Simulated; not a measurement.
Method: DFT PBE, scalar-relativistic, plane waves, PAW. The screen uses 420 eV, coarse Γ-centred meshes (up to 0.6 Å⁻¹ on the start cell), Gaussian smearing of 0.2 eV, tolerances of 0.08 eV/Å and 0.8 GPa and 16 steps at most, with the symmetry of each start kept. Magnetic atoms start with parallel moments. Energies are free energies per atom, good to about 0.1 eV/atom between metallic cells, end volumes are rough, and groups of ends are read at 0.1 Å.

Two unrelaxed guesses for Gd6N:

A.

```
Gd N
1.0
     0.00000    4.65393    4.65393
     4.65393    0.00000    4.65393
     4.65393    4.65393    0.00000
Gd N
6 1
Direct
  0.02706 0.47294 0.47294
  0.47294 0.02706 0.02706
  0.47294 0.02706 0.47294
  0.02706 0.47294 0.02706
  0.47294 0.47294 0.02706
  0.02706 0.02706 0.47294
  0.50000 0.50000 0.50000
```

B.

```
Gd N
1.0
     0.00000    4.51180    4.51180
     4.51180    0.00000    4.51180
     4.51180    4.51180    0.00000
Gd N
6 1
Direct
  0.50000 0.50000 0.00000
  0.50000 0.00000 0.50000
  0.00000 0.00000 0.50000
  0.00000 0.50000 0.00000
  0.00000 0.50000 0.50000
  0.50000 0.00000 0.00000
  0.00000 0.00000 0.00000
```

Problem. Which is lower as given, and which after relaxing?

Solution. As given, B is lower by 0.32 eV/atom. Relaxed, both fall into the same structure. A goes from F-43m at 28.8 Å³/atom to Fm-3m at 28.7 Å³/atom and gains 0.35 eV/atom. B goes from Fm-3m at 26.2 Å³/atom to Fm-3m at 29.4 Å³/atom and gains 0.03 eV/atom. The closest pair in A goes from Gd–Gd at 2.93 Å to Gd–Gd at 3.28 Å. The closest pair in B goes from Gd–N and Gd–Gd at 3.19 Å to Gd–N and Gd–Gd at 3.32 Å. At the end, in A: around Gd lie 2 N at 3.29 Å and 8 Gd at 3.29 Å; N is surrounded by 12 Gd at 3.29 Å. The lowest end among all the guesses of this search lies 1.10 eV/atom under the better of the two.

The 4f shell of Gd is treated without a Hubbard U, which places its levels poorly. Other magnetic orders may lie lower.

Timing: of two of the runs behind this (PBE cell relaxation; inputs of 7 atoms), the shorter needed 40 s of wall time and the longer 81 s, on one thread of Intel Xeon Platinum 8259CL (Skylake/Cascade Lake). Launch command: `dft run input.yaml --threads 1 --pin off --max-ram 2560MiB --backend cpu --events-out ev --progress --plain --runs-dir out`. The hosts were shared, so the times are rough. The program was a development build.
